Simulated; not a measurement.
## Kick test of a cell of Al2Ni3

The structure comes from a generated guess, relaxed at this level; another structure or a mixture of phases may lie lower.

Computed with an electronic-structure code, DFT PBE, scalar-relativistic, plane waves, PAW. Settings: cutoff 420 eV, Γ-centred mesh 20×20×20 on the computed 5-atom cell, Gaussian smearing of 0.10 eV; no spin polarisation.

The cell below (5 atoms, space group I4/mmm (No. 139)) is relaxed within its symmetry.

```cif
data_structure
_symmetry_space_group_name_H-M 'P 1'
_symmetry_Int_Tables_number 1
_cell_length_a 7.3127
_cell_length_b 7.3127
_cell_length_c 7.3127
_cell_angle_alpha 157.089
_cell_angle_beta 157.089
_cell_angle_gamma 32.625
_cell_volume 59.22
loop_
_atom_site_label
_atom_site_type_symbol
_atom_site_fract_x
_atom_site_fract_y
_atom_site_fract_z
_atom_site_occupancy
Al1 Al 0.89544 0.89544 0.00000 1
Al2 Al 0.10456 0.10456 0.00000 1
Ni1 Ni 0.50000 0.50000 0.00000 1
Ni2 Ni 0.69751 0.69751 0.00000 1
Ni3 Ni 0.30249 0.30249 0.00000 1
```

For the test a repeat of it with 10 atoms (edges 2.90, 5.81, 7.31 Å) was strained at random (σ = 1.5 % a component), the atoms were moved at random (σ = 0.10 Å), and all was relaxed again on a coarse 8×4×8 mesh (in the run’s order of axes) with 0.20 eV smearing, with no symmetry imposed.

Trial moments died out on the coarse mesh, so the last step has no spin; another magnetic start might hold.

Q: Is the structure stable against such a distortion?

A: It returns, within 1 meV/atom of the unmoved cell on that mesh and with the same symmetry when read at 0.1 Å. So it is stable against the distortions that fit this cell and that this random move excites. Modes that don't fit the cell aren't tested.

Wall-clock times with 5 to 10 atoms in the input, where recorded: PBE single point (2 runs), 3.5 to 4.4 s each; PBE cell relaxation (2 runs), 66 s to 1.7 min each. They ran on 4 threads of AMD EPYC 9R45 (Zen 5). Launch command: `dft run input.yaml --threads 4 --pin off --max-ram 8192MiB --backend cpu --events-out ev --progress --plain --runs-dir out`. The times give a sense of scale, and aren't a controlled comparison. The hosts were shared with other jobs. The program was a development build.
